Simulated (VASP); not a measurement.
**HgS: single point with HSE06**

The system is HgS.

```
Hg S
1.0
     3.43667    0.00000    0.00000
     0.00000    3.43667    0.00000
     0.00000    0.00000    3.43667
Hg S
1 1
Direct
  0.00000 0.00000 0.00000
  0.50000 0.50000 0.50000
```

The cell was built by a generator and needn't be a form met in nature.

```json
{
  "Program": "VASP 6.6.1",
  "Task": "single point",
  "Functional": "HSE06",
  "Potentials or basis": "VASP PAW PBE potentials, release 64 (Hg, S)",
  "Cutoff": "520 eV",
  "k mesh": "4 × 4 × 4",
  "Occupations": "fermi-dirac, width 0.02 eV",
  "Spin": "no spin polarisation"
}
```

| Quantity | Value |
| --- | --- |
| Pressure | -1.1 GPa |
| Band gap on the k mesh | none (metal or under the smearing width) |

Levels at points of the mesh, in eV from the Fermi level:
```tsv
k point	band 7	band 8	band 9	band 10	band 11	band 12
(0.00, 0.00, 0.00)	-1.88	-1.47	-1.47	-1.47	8.28	8.28
(0.50, 0.00, 0.00)	-5.92	0.16	0.16	4.05	4.20	8.20
(0.50, 0.50, 0.00)	-4.75	-4.75	-1.59	-0.19	8.69	8.69
(0.50, 0.50, 0.50)	-1.55	-1.55	-1.55	1.65	2.57	2.57
```

Wall time 2.7 min on 1 thread of Intel(R) Xeon(R) 6975P-C (Granite Rapids), on a shared host, peak memory 0.26 GiB.

Caveat: the k mesh is coarse (spacing up to 0.46 Å⁻¹), so the values aren't converged, least of all with exact exchange; the PAW data sets were made with another functional, which shifts forces and pressure a little. The run has no spin-orbit coupling, so splittings on Hg are missing.
